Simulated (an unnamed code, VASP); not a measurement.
One calculation of CaS, two programs

File INCAR:

```
SYSTEM = CaS
PREC = Accurate ; ENCUT = 520
EDIFF = 1E-6 ; ISMEAR = 0
SIGMA = 0.01 ; LREAL = .FALSE.
LASPH = .TRUE. ; NELM = 100
ALGO = Normal ; ISIF = 2
LWAVE = .FALSE. ; LCHARG = .TRUE.
LDIPOL = .TRUE. ; IDIPOL = 3
DIPOL = 0.5 0.5 0.333 ; GGA = PE
LELF = .TRUE. ; LVHAR = .TRUE.
LVACPOTAV = .TRUE. ; NBANDS = 15
```

KPOINTS

```
regular mesh
0
G
  6 6 1
  0 0 0
```

Contents of POSCAR:

```
CaS
1.0
    4.5649654893      0.0000000000      0.0000000000
   -2.2824827446      3.9533760811      0.0000000000
    0.0000000000      0.0000000000     24.6000000000
Ca S
1 1
Direct
    0.3333333333      0.6666666667      0.3333333333
    0.6666666667      0.3333333333      0.3333333333
```

Input for the unnamed code:

```yaml
crystal:
  lattice:
    - [4.5649654893, 0.0, 0.0]
    - [-2.2824827446, 3.9533760811, 0.0]
    - [0.0, 0.0, 24.6]
  atoms:
    - { symbol: Ca, position: [0.3333333333, 0.6666666667, 0.3333333333] }
    - { symbol: S, position: [0.6666666667, 0.3333333333, 0.3333333333] }
  periodic: [true, true, false]
kpoints:
  mp_grid: { grid: [6, 6, 1] }
hamiltonian:
  xc: pbe
scf:
  occupations: { method: fixed }
  n_extra_bands: 4
output:
  forces: true
  stress: true
  eigenvalues: true
```

The cell was built by a generator and needn't be a form met in nature.

Alike in both runs: task single point; functional PBE; k mesh 6 × 6 × 1; no spin polarisation.

|  | VASP | unnamed code |
| --- | --- | --- |
| version | VASP 6.6.1 | unnamed code |
| potentials or method | VASP PAW PBE potentials, release 64 (Ca_sv, S) | plane waves, PAW |
| plane-wave cutoff (eV) | 520 | 420 |
| occupations | gaussian, width 0.01 eV | fixed |
| valence electrons in the cell | 16 | 16 |

```csv
,VASP,unnamed code,unnamed code less VASP
gap on the k mesh at the Fermi level (eV),3.27,3.26,-0.002
```

Expect the measured gap to be larger: semilocal functionals such as PBE lack the derivative discontinuity.

Run times:

|  | unnamed code | VASP |
| --- | --- | --- |
| wall time | 1.9 s | not given |
| run on | 4 threads | 1 core |
| processor | Arm Neoverse V2 | Intel Xeon 6975P-C (Granite Rapids) |
| launch command | `dft run input.yaml --threads 4 --pin off --max-ram 4608MiB --backend cpu --events-out ev --progress --plain --runs-dir out` | `mpirun -np 1 vasp_std > vasp.out` |

Each run was timed once on a shared host, so it is rough. A time includes anything else that the run computed. The unnamed code was a development build. These times show the scale of the cost.
